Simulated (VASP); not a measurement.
Input of a VASP 6.6.1 run:

POSCAR

```
FeB
1.0
    2.4844700000      0.0000000000      0.0000000000
    0.0000000000      2.4844700000      0.0000000000
    0.0000000000      0.0000000000      2.4844700000
Fe B
1 1
Direct
    0.0000000000      0.0000000000      0.0000000000
    0.5000000000      0.5000000000      0.5000000000
```

The input INCAR.step1:

```
SYSTEM = FeB
PREC = Accurate ; ENCUT = 600
EDIFF = 1E-8 ; ISMEAR = 0
SIGMA = 0.02 ; LREAL = .FALSE.
LASPH = .TRUE. ; NELM = 150
ALGO = Normal ; ISIF = 3
LWAVE = .FALSE. ; LCHARG = .FALSE.
ISPIN = 2 ; MAGMOM = 3 0
LORBIT = 11 ; LMAXMIX = 4
IBRION = 2 ; NSW = 40
EDIFFG = -0.002
```

The input INCAR.step2:

```
SYSTEM = FeB
PREC = Accurate ; ENCUT = 600
EDIFF = 1E-8 ; ISMEAR = 0
SIGMA = 0.02 ; LREAL = .FALSE.
LASPH = .TRUE. ; NELM = 150
ALGO = Normal ; ISIF = 2
LWAVE = .FALSE. ; LCHARG = .FALSE.
ISPIN = 2 ; MAGMOM = 3 0
LORBIT = 11 ; LMAXMIX = 4
IBRION = 8 ; NSW = 1
```

Contents of KPOINTS:

```
regular mesh
0
G
  8 8 8
  0 0 0
```

Potentials or basis: VASP PAW LDA potentials, release 64 (Fe, B).

Launch:

```console
$ cat potpaw_LDA.64/Fe/POTCAR potpaw_LDA.64/B/POTCAR > POTCAR
$ cp INCAR.step1 INCAR
$ mpirun -np 1 vasp_std > vasp.out
$ cp CONTCAR POSCAR
$ cp INCAR.step2 INCAR
$ mpirun -np 1 vasp_std > vasp.out
```

Question: Predict the highest phonon frequency at Γ, LO-TO splitting left out.

Answer: 469 cm⁻¹.

Question: What does it give for the site moments?

Answer: Fe -0.07; B +0.01 μB.

Phonon frequencies in cm⁻¹ (negative: imaginary):
```csv
q point,frequencies
"(0.000, 0.000, 0.000)",0 0 0 469 469 469
```

Timing: the LDA phonon run behind this took 76 s (wall time) on one MPI rank of Intel Xeon 6975P-C (Granite Rapids). The host was shared with other jobs, which can slow a run.
